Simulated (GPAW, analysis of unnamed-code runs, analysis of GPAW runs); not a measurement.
# Local vibrational mode of the N-H pair in ZnSe (PBE) (GPAW)

How near does this set-up come to the measured local vibrational mode? Subject: N-H pair in ZnSe. Set-up: PBE, LCAO dzp, h 0.18, 32-site cell, PBE lattice, k: the single point 1/4 1/4 1/4. The model is a cell of 32 host atoms with N put on another atom's site and H put in between. The frequencies come from force constants among the defect atom and its neighbours, with the masses of the isotopes named. An atomic-orbital basis is far cheaper than plane waves.

**The experiment.** N-H stretch, 1H: 3194 cm⁻¹ at 9 K, by FTIR absorption and Raman spectroscopy (quoted in “Hydrogen in Compound Semiconductors”, 1993, E.E. Haller, quoting earlier work). N-H wag, 1H: 783 cm⁻¹ at 9 K, by FTIR absorption and Raman spectroscopy (quoted in “Hydrogen in Compound Semiconductors”, 1993, E.E. Haller, quoting earlier work). The calculation is set beside it at the end.

Method: GPAW LCAO dzp PAW DFT, PBE; relaxation of all atoms of a defect supercell, in GPAW 26.7.0.

### 1. Set-up

The cell holds 33 atoms: 16 Zn, 15 Se, 1 N and 1 H. Cell: a = 9.925 Å, b = 9.925 Å, c = 9.925 Å, α = 109.5°, β = 109.5°, γ = 109.5°. It derives from ZnSe (space group F-43m). Nearest the centre at fractional (0.460, 0.710, 0.460): H33 at 0.39 Å, N28 at 0.63 Å, Zn7 at 2.54 Å, Zn16 at 2.63 Å, Zn9 at 2.64 Å, Zn12 at 2.65 Å, Se22 at 3.74 Å, Se19 at 3.74 Å.

The host's primitive cell comes from a first run (GPAW LCAO dzp PAW DFT, PBE; relaxation of cell and atoms of a defect-free cell): vectors of 4.052, 4.052 and 4.052 Å. That is 23.52 Å³ an atom, 3.3 % over the diffraction cell's volume. The supercell is built on it.

### 2. Relaxation, charge 0

Every later number rests on the structure around the defect, so the atoms are relaxed at the host's lattice first.

The input, run.py:

```python
import numpy as np
from ase.io import read, write
from ase.parallel import parprint, world
from gpaw import GPAW
from ase.optimize import BFGS

atoms = read('POSCAR')
calc = GPAW(mode='lcao',
            h=0.18,
            basis='dzp',
            xc='PBE',
            kpts=[[0.25, 0.25, 0.25]],
            occupations={'name': 'fermi-dirac', 'width': 0.01},
            nbands=152,
            convergence={'density': 1e-05, 'forces': 0.001},
            maxiter=150,
            symmetry='off',
            txt='gpaw.txt')
atoms.calc = calc
opt = BFGS(atoms, trajectory='relax.traj', logfile='-')
done = opt.run(fmax=0.01, steps=80)
parprint('Converged:', done)
energy = atoms.get_potential_energy()
forces = atoms.get_forces()
parprint(f'Energy: {energy:.6f} eV, largest force {np.linalg.norm(forces, axis=1).max():.4f} eV/A')
calc.write('gs.gpw')
write('final.xyz', atoms)
for s in range(calc.get_number_of_spins()):
    parprint('Levels (eV), spin', s, calc.get_eigenvalues(kpt=0, spin=s)[-16:].round(3))
```

The input, POSCAR:

```
Zn Se N  Se H 
 1.0000000000000000
    -5.7300598132301195    5.7300598132301186   -5.7300598132301186
     5.7300598132301186    5.7300598132301186    5.7300598132301186
     5.7300598132301186   -5.7300598132301177   -5.7300598132301177
 Zn  Se  N   Se  H  
  16  11   1   4   1
Direct
 -0.0024468963403172 -0.0014684688219630 -0.0014315476039969
 -0.0012302732158676  0.2492150420258578  0.7510678537716602
  0.0023638884250363  0.5012316445303143  0.5006211250361321
  0.0019497175170094  0.7502333753617715  0.2497089199655451
  0.2518848461984153 -0.0003562626659000  0.7500699075770254
  0.2504603188306474  0.2520441079176499  0.4998374062453933
  0.2056364373081243  0.4531956650803190  0.2046880390202258
  0.2498673951203037  0.7478319613431734 -0.0004166308929635
  0.5010754418995196 -0.0000810073927048  0.4986140546165074
  0.5013942255084639  0.2510101219307798  0.2524378733011586
  0.4998535798139015  0.4999240213362205 -0.0020857450218600
  0.5020543992646553  0.7501590755970756  0.7514976122003922
  0.7480387066435003  0.0000174536667716  0.2485704398263158
  0.7480553700772877  0.2477438826105139 -0.0016737531324694
  0.7515819888270111  0.4993866572432742  0.7511225005228345
  0.7478213632338502  0.7483935005465895  0.4979266104000838
  0.0014049627061936 -0.0010526010750734  0.7500345171871237
  0.0020682382683923  0.2501469581452689  0.5014522185977730
 -0.0009526633214712  0.4979274596471604  0.2500829526911251
  0.0016031025022366  0.7494611910026997  0.0012211613683205
  0.2516365035263219  0.0018235484178574  0.5023268595911800
  0.2495435093950272  0.2493701372055711  0.2515817405494620
  0.2512718714513350  0.4994111441417691 -0.0010564657715016
  0.2504663472686962  0.7517173442374371  0.7521271416164313
  0.4986365830556732 -0.0002192747815547  0.2478502376860219
  0.5014363951136447  0.2507185502119030  0.0023570326298622
  0.5002724003751956  0.4991355956000824  0.7515694280339666
  0.5238700266475674  0.7727536799110211  0.5235921256074838
  0.7489431687583477  0.0008906527919467  0.0011800354933784
  0.7479916369667695  0.2477567490585663  0.7486674289739633
  0.7516315026992364  0.4997021628090407  0.5015326983646262
  0.7494646347369278  0.7497464815087354  0.2517041754654556
  0.4224516836483916  0.6709125381704180  0.4201499441842524
```

The run is started by

```bash
$ OMP_NUM_THREADS=1 mpirun -n 4 gpaw python run.py > stdout
```

What it wrote:

```text
__  _  _
 | _ |_)|_||  |
 |__||  | ||/\| - 26.7.0

Input parameters:
  mode=LCAO(),
  basis={'default': 'dzp'},
  convergence={'density': 1e-05, 'forces': 0.001},
  h=0.18,
  kpts=KPoints(kpts=array([[0.25, 0.25, 0.25]])),
  maxiter=150,
  nbands=152,
  occupations=Occupations(name='fermi-dirac', width=0.01),
  symmetry=Symmetry(point_group=False, time_reversal=False),
  xc=XC(name='PBE')

                                 Se
                              Zn

                                    Zn
                          Se
                       Zn      Se
                            Zn
                   Se           H N
                Zn  Zn        Zn  Zn
                        Se             Se
                      Zn            Zn
            Se            Se  Se
                 Se        Zn
               Zn            ZnSeZn
                       Se
                    Zn
                        Se  Se
                         Zn

Atoms  # Å, Bohr magnetons
|    | symbol |         x |         y |         z |    initial magnetic moments |
|----|--------|-----------|-----------|-----------|-----------------------------|
|  0 |     Zn | -0.002596 | -0.014232 |  0.013809 | ( 0.0000,  0.0000,  0.0000) |
|  1 |     Zn |  5.738730 | -2.882696 | -2.868597 | ( 0.0000,  0.0000,  0.0000) |
|  2 |     Zn |  5.727131 |  0.017044 | -0.010047 | ( 0.0000,  0.0000,  0.0000) |
|  3 |     Zn |  5.718557 |  2.879207 |  2.856863 | ( 0.0000,  0.0000,  0.0000) |
|  4 |     Zn |  2.852589 | -2.856672 | -5.743302 | ( 0.0000,  0.0000,  0.0000) |
|  5 |     Zn |  2.873173 |  0.015282 | -2.855023 | ( 0.0000,  0.0000,  0.0000) |
|  6 |     Zn |  2.591404 |  2.602273 |  0.245654 | ( 0.0000,  0.0000,  0.0000) |
|  7 |     Zn |  2.850979 |  5.719264 |  2.855754 | ( 0.0000,  0.0000,  0.0000) |
|  8 |     Zn | -0.014568 |  0.013640 | -5.728745 | ( 0.0000,  0.0000,  0.0000) |
|  9 |     Zn |  0.011768 |  2.864838 | -2.881200 | ( 0.0000,  0.0000,  0.0000) |
| 10 |     Zn | -0.011548 |  5.740737 |  0.012355 | ( 0.0000,  0.0000,  0.0000) |
| 11 |     Zn |  5.727781 |  2.869132 | -2.884472 | ( 0.0000,  0.0000,  0.0000) |
| 12 |     Zn | -2.861883 |  2.862083 | -5.710530 | ( 0.0000,  0.0000,  0.0000) |
| 13 |     Zn | -2.876405 |  5.715580 | -2.857224 | ( 0.0000,  0.0000,  0.0000) |
| 14 |     Zn |  2.858883 |  2.864148 | -5.749071 | ( 0.0000,  0.0000,  0.0000) |
| 15 |     Zn |  2.856428 |  5.720251 | -2.849871 | ( 0.0000,  0.0000,  0.0000) |
| 16 |     Se |  4.283661 | -4.295724 | -4.311825 | ( 0.0000,  0.0000,  0.0000) |
| 17 |     Se |  4.294857 | -1.428143 | -1.451845 | ( 0.0000,  0.0000,  0.0000) |
| 18 |     Se |  4.291603 |  1.414705 |  1.425623 | ( 0.0000,  0.0000,  0.0000) |
| 19 |     Se |  4.292269 |  4.296646 |  4.278274 | ( 0.0000,  0.0000,  0.0000) |
| 20 |     Se |  1.446920 | -1.426022 | -4.309806 | ( 0.0000,  0.0000,  0.0000) |
| 21 |     Se |  1.440585 |  1.417227 | -1.442572 | ( 0.0000,  0.0000,  0.0000) |
| 22 |     Se |  1.415799 |  4.307512 |  1.427906 | ( 0.0000,  0.0000,  0.0000) |
| 23 |     Se |  7.181932 |  1.432839 | -1.437535 | ( 0.0000,  0.0000,  0.0000) |
| 24 |     Se | -1.438277 |  1.435764 | -4.278671 | ( 0.0000,  0.0000,  0.0000) |
| 25 |     Se | -1.423122 |  4.296387 | -1.450134 | ( 0.0000,  0.0000,  0.0000) |
| 26 |     Se |  4.300024 |  1.420130 | -4.313052 | ( 0.0000,  0.0000,  0.0000) |
| 27 |      N |  4.426332 |  4.429517 | -1.574096 | ( 0.0000,  0.0000,  0.0000) |
| 28 |     Se | -4.279624 |  4.289831 | -4.293147 | ( 0.0000,  0.0000,  0.0000) |
| 29 |     Se |  1.423533 |  1.415789 | -7.156285 | ( 0.0000,  0.0000,  0.0000) |
| 30 |     Se |  1.430242 |  4.296404 | -4.317383 | ( 0.0000,  0.0000,  0.0000) |
| 31 |     Se |  1.443895 |  7.148289 | -1.440665 | ( 0.0000,  0.0000,  0.0000) |
| 32 |      H |  3.831180 |  3.857558 | -0.983789 | ( 0.0000,  0.0000,  0.0000) |

Unit cell  # Å
| periodic |         x |         y |         z |  lengths |     angles |
|----------|-----------|-----------|-----------|----------|------------|
|      yes | -5.730060 |  5.730060 | -5.730060 | 9.924755 | 109.471221 |
|      yes |  5.730060 |  5.730060 |  5.730060 | 9.924755 | 109.471221 |
|      yes |  5.730060 | -5.730060 | -5.730060 | 9.924755 | 109.471221 |

Number of symmetries: 1
Symmetry operations  # r_c * U_cc + t_c -> r_c
|   | kind |            matrix            |
|---|------|------------------------------|
| 0 |  E   |  1, 0, 0,  0, 1, 0,  0, 0, 1 |

BZ-sampling:
  Number of BZ points: 1
  Number of IBZ points: 1

K-points  # in reciprocal-cell coordinates
|   |                                coordinates |     weight |
|---|--------------------------------------------|------------|
| 0 | (  0.25000000,   0.25000000,   0.25000000) | 1.00000000 |

basis functions: 549
Spin-components: 1 (collinear spins)
Bands:           152
Projectors:      179
Spin-degeneracy: 2
Datatype:        <class 'complex'>

Density:
  Valence electrons: 288.0
  Components: 1
  Grid points: [44 44 44]
  Charge: 0.0  # |e|

Potential:
  Grid points: [44 44 44]

species:
  Zn:
    name:    Zinc
    Z:       30.0
    valence: 12
    core:    18
    charge:  0.0  # [|e|]
    compensation charges:
      type: gauss
      rc: 0.37  # [Å]
      lmax: 2
    cutoffs:
      filter: 2.14  # [Å]
      core: 2.28  # [Å]
    projectors
    | kind |    occ | energy [eV] | rcut [Å] |
    |------|--------|-------------|----------|
    |   4s |  2.000 |      -5.977 |    1.286 |
    |   4p |  0.000 |      -1.117 |    1.270 |
    |   3d | 10.000 |     -10.142 |    1.180 |
    |    s |        |      21.234 |    1.286 |
    |    p |        |      26.095 |    1.270 |
    |    d |        |      17.070 |    1.180 |

    LCAO basis set for Zn:
      Name: dzp
      File: <dir>
      Number of radial functions: 7
      Number of spherical harmonics: 21
        l=0, rc=8.1562 Bohr: 4s-sz confined orbital
        l=1, rc=12.4062 Bohr: 4p-sz confined orbital
        l=2, rc=4.3594 Bohr: 3d-sz confined orbital
        l=0, rc=4.7188 Bohr: 4s-dz split-valence wave
        l=1, rc=7.4844 Bohr: 4p-dz split-valence wave
        l=2, rc=2.8125 Bohr: 3d-dz split-valence wave
        l=1, rc=8.1562 Bohr: p-type Gaussian polarization
      Number of RI-basis functions 0

  Se:
    name:    Selenium
    Z:       34.0
    valence: 6
    core:    28
    charge:  0.0  # [|e|]
    compensation charges:
      type: gauss
      rc: 0.27  # [Å]
      lmax: 2
    cutoffs:
      filter: 1.77  # [Å]
      core: 2.67  # [Å]
    projectors
    | kind |    occ | energy [eV] | rcut [Å] |
    |------|--------|-------------|----------|
[...]
Atoms  # Å, Bohr magnetons
|    | symbol |         x |         y |         z |    initial magnetic moments |
|----|--------|-----------|-----------|-----------|-----------------------------|
[...]
| 27 |      N |  4.493960 |  4.494876 | -1.629287 | ( 0.0000,  0.0000,  0.0000) |
[...]
| 32 |      H |  3.884718 |  3.894594 | -1.023863 | ( 0.0000,  0.0000,  0.0000) |

Unit cell  # Å
| periodic |         x |         y |         z |  lengths |     angles |
|----------|-----------|-----------|-----------|----------|------------|
|      yes | -5.730060 |  5.730060 | -5.730060 | 9.924755 | 109.471221 |
|      yes |  5.730060 |  5.730060 |  5.730060 | 9.924755 | 109.471221 |
|      yes |  5.730060 | -5.730060 | -5.730060 | 9.924755 | 109.471221 |

Initialization done in: 1.537 s

convergence criteria:
- Maximum integral of absolute [dens]ity change: 1e-05 electrons / valence electron
- Maximum change in the atomic [forces] across last 2 cycles: 0.001 eV/Ang OR
Maximum error relative to the maximum force is below inf
- Maximum [total energy] change in last 3 cyles: 0.0005 eV / valence electron
- Maximum integral of absolute [eigenst]ate change: 4e-08 eV^2 / valence electron
maximum number of iterations: 150

SCF iterations
|iter     | |      energy | eigst |  dens |force |
|---------|-|-------------|-------|-------|------|
|iter:   1| |  -94.260082c|      c|       |      |
|iter:   2| |  -94.260081c|      c| -4.65 |      |
|iter:   3| |  -94.260080c|      c| -4.70 |      |
|iter:   4| |  -94.260080c|      c| -5.13c|-1.91 |
|iter:   5| |  -94.260080c|      c| -5.48c|-2.82 |
|iter:   6| |  -94.260080c|      c| -5.98c|-3.55c|

Converged in 6 steps
SCF loop duration: 21.998 s (3.666 s/step)
Energy contributions relative to reference atoms: (reference = -1774828.420072)

Energy contributions:
  Kinetic:         201.412711
  Coulomb:        -170.303451
  Zero:              2.704869
  External:          0.000000
  Xc:             -128.074209
  Entropy:          -0.000000
  Spinorbit:         0.000000
  ----------------------------
  Free energy:     -94.260080
  Extrapolated:    -94.260080

dipole moment: (81.419415, 81.254871, -81.902513)  # |e|*Ang

Fermi level: 4.364
Eigenvalues  # (at kpt = [0.250, 0.250, 0.250])
| band index |      eig [eV] | occ [0-2] |
|------------|---------------|-----------|
[...]
|        ... |               |           |
[...]
Gap: 2.722 eV
Transition (v -> c):
  (s=0, k=0, n=143, [0.25, 0.25, 0.25]) -> (s=0, k=0, n=144, [0.25, 0.25, 0.25])
No difference between direct/indirect transitions

Forces  # eV/Ang
|        x |        y |        z |
|----------|----------|----------|
[...]
Se
                               Zn

                                    Zn
                          Se
                        Zn      Se
                            Zn
                   Se           H N
                Zn  Zn         Zn  Zn
                        Se             Se
                      Zn            Zn
            Se            Se  Se
                           Zn   Se
               Zn Se         Zn  Zn
                       Se

                    Zn   Se Se
                          Zn

Atoms  # Å, Bohr magnetons
|    | symbol |         x |         y |         z |    initial magnetic moments |
|----|--------|-----------|-----------|-----------|-----------------------------|
[...]
|  8 |     Zn | -0.159372 | -0.159401 | -6.038763 | ( 0.0000,  0.0000,  0.0000) |
|  9 |     Zn | -0.007172 |  2.897093 | -2.940693 | ( 0.0000,  0.0000,  0.0000) |
| 10 |     Zn | -0.005816 |  5.802497 | -0.031972 | ( 0.0000,  0.0000,  0.0000) |
| 11 |     Zn |  5.569762 |  3.173293 | -2.704119 | ( 0.0000,  0.0000,  0.0000) |
| 12 |     Zn | -2.893667 |  2.841736 | -5.702545 | ( 0.0000,  0.0000,  0.0000) |
| 13 |     Zn | -2.862727 |  5.695201 | -2.830452 | ( 0.0000,  0.0000,  0.0000) |
| 14 |     Zn |  2.838263 |  2.836780 | -5.705941 | ( 0.0000,  0.0000,  0.0000) |
| 15 |     Zn |  3.175379 |  5.572476 | -2.706180 | ( 0.0000,  0.0000,  0.0000) |
[...]
| 23 |     Se |  7.115374 |  1.508102 | -1.476655 | ( 0.0000,  0.0000,  0.0000) |
| 24 |     Se | -1.389278 |  1.385284 | -4.375032 | ( 0.0000,  0.0000,  0.0000) |
| 25 |     Se | -1.419883 |  4.277905 | -1.413280 | ( 0.0000,  0.0000,  0.0000) |
| 26 |     Se |  4.341605 |  1.508104 | -4.250187 | ( 0.0000,  0.0000,  0.0000) |
| 27 |      N |  4.494281 |  4.494741 | -1.629291 | ( 0.0000,  0.0000,  0.0000) |
| 28 |     Se | -4.311662 |  4.310264 | -4.283170 | ( 0.0000,  0.0000,  0.0000) |
| 29 |     Se |  1.419231 |  1.418580 | -7.175370 | ( 0.0000,  0.0000,  0.0000) |
| 30 |     Se |  1.510141 |  4.341411 | -4.250296 | ( 0.0000,  0.0000,  0.0000) |
| 31 |     Se |  1.509330 |  7.115392 | -1.476814 | ( 0.0000,  0.0000,  0.0000) |
| 32 |      H |  3.884840 |  3.894404 | -1.023613 | ( 0.0000,  0.0000,  0.0000) |

Unit cell  # Å
| periodic |         x |         y |         z |  lengths |     angles |
|----------|-----------|-----------|-----------|----------|------------|
|      yes | -5.730060 |  5.730060 | -5.730060 | 9.924755 | 109.471221 |
|      yes |  5.730060 |  5.730060 |  5.730060 | 9.924755 | 109.471221 |
|      yes |  5.730060 | -5.730060 | -5.730060 | 9.924755 | 109.471221 |

Initialization done in: 1.510 s

convergence criteria:
- Maximum integral of absolute [dens]ity change: 1e-05 electrons / valence electron
- Maximum change in the atomic [forces] across last 2 cycles: 0.001 eV/Ang OR
Maximum error relative to the maximum force is below inf
- Maximum [total energy] change in last 3 cyles: 0.0005 eV / valence electron
- Maximum integral of absolute [eigenst]ate change: 4e-08 eV^2 / valence electron
maximum number of iterations: 150

SCF iterations
|iter     | |      energy | eigst |  dens |force |
|---------|-|-------------|-------|-------|------|
|iter:   1| |  -94.260092c|      c|       |      |
|iter:   2| |  -94.260092c|      c| -4.84 |      |
|iter:   3| |  -94.260091c|      c| -4.89 |      |
|iter:   4| |  -94.260091c|      c| -5.41c|-1.88 |
|iter:   5| |  -94.260091c|      c| -5.79c|-3.03c|

Converged in 5 steps
SCF loop duration: 16.645 s (3.329 s/step)
Energy contributions relative to reference atoms: (reference = -1774828.420072)

Energy contributions:
  Kinetic:         201.400663
  Coulomb:        -170.294507
  Zero:              2.705029
  External:          0.000000
  Xc:             -128.071277
  Entropy:          -0.000000
  Spinorbit:         0.000000
  ----------------------------
  Free energy:     -94.260091
  Extrapolated:    -94.260091

dipole moment: (81.441804, 81.284967, -81.903909)  # |e|*Ang

Fermi level: 4.364
Eigenvalues  # (at kpt = [0.250, 0.250, 0.250])
| band index |      eig [eV] | occ [0-2] |
|------------|---------------|-----------|
[...]
|        ... |               |           |
[...]
|        144 |         5.740 |     0.000 |
|        145 |         5.988 |     0.000 |
|        146 |         6.117 |     0.000 |
|        147 |         6.117 |     0.000 |
|        148 |         6.576 |     0.000 |
|        149 |         6.912 |     0.000 |
|        150 |         7.137 |     0.000 |
|        151 |         7.138 |     0.000 |

Gap: 2.721 eV
Transition (v -> c):
  (s=0, k=0, n=143, [0.25, 0.25, 0.25]) -> (s=0, k=0, n=144, [0.25, 0.25, 0.25])
No difference between direct/indirect transitions

Forces  # eV/Ang
|        x |        y |        z |
|----------|----------|----------|
[...]
|  0.00022 |  0.00067 | -0.00322 |  # Se  25
|  0.00286 |  0.00338 | -0.00151 |  # Se  26
| -0.00332 |  0.00689 | -0.00282 |  # N   27
|  0.00103 | -0.00123 | -0.00252 |  # Se  28
|  0.00005 |  0.00203 | -0.00033 |  # Se  29
|  0.00157 |  0.00103 |  0.00116 |  # Se  30
|  0.00089 | -0.00294 |  0.00264 |  # Se  31
| -0.00058 | -0.00396 |  0.00374 |  # H   32

# Writing to gs.gpw (mode='')
```

The job ended after 20 min (4 MPI ranks of Arm Neoverse V2, shared host; peak memory 3 GiB).

[end of part 1 of 2]

[Logs are printed without paths, hosts, clocks, repeated set-up lines and the standing remarks that a program may print on its own settings, such as how far it seeks lower states.]

[Hosts, paths, dates, database ids (printed as entryN), source tags and the programs' standing remarks are cut or masked in the printed files.]

[For some hosts the program warned that the k-mesh of the response run may be too coarse for force constants and the static dielectric constant; such warnings are not shown here.]
